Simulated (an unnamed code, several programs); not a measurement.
LaP in the rocksalt structure, relaxed with r2SCAN in the unnamed code (plane waves, PAW): it is cubic, Fm-3m (No. 225); conventional cell a = 6.075 Å, 28.02 Å³ an atom. Around La lie 6 P at 3.04 Å; around P lie 6 La at 3.04 Å. The cell was then scaled with its shape and fractional coordinates held. The values are computed, spin-unpolarised, and not measurements.

```tsv
V (Å³/atom)	E (meV/atom)
26.342	25.97
27.183	6.18
28.024	0.00
29.705	21.87
```

Task: Pass a cubic E = c₀ + c₁u + c₂u² + c₃u³, with u = V − 27.814 Å³, through these points.

Result: c₀ = 0.36, c₁ = -3.522, c₂ = 8.749, c₃ = -0.4606 (meV and Å³).

Task: Where is the minimum, and what bulk modulus follows?

Result: dE/du = 0 at u = +0.205, so V₀ = 28.02 Å³. B = V₀ d²E/dV² = 28.02 × (2c₂ + 6c₃u) = 28.02 × 16.933 = 474 meV/Å³, and 1 meV/Å³ is 0.16022 GPa: 76 GPa. A third-order Birch-Murnaghan fit to all five points gives 28.02 Å³ and 76 GPa.

Task: Predict the energy and the pressure at the withheld volume, 28.864 Å³.

Result: With u = +1.050: E ≈ 5.77 meV and P = −dE/dV ≈ -2.14 GPa. The run gives 5.75 meV and, from its stress, -2.13 GPa.

Timing: 5 of the runs behind this (r2SCAN single point; inputs of 2 atoms) took 2.9 to 3 s of wall time each (median 3 s), on 2 threads of Arm Neoverse N1. The hosts were shared, so the times are rough. The unnamed code was a development build.
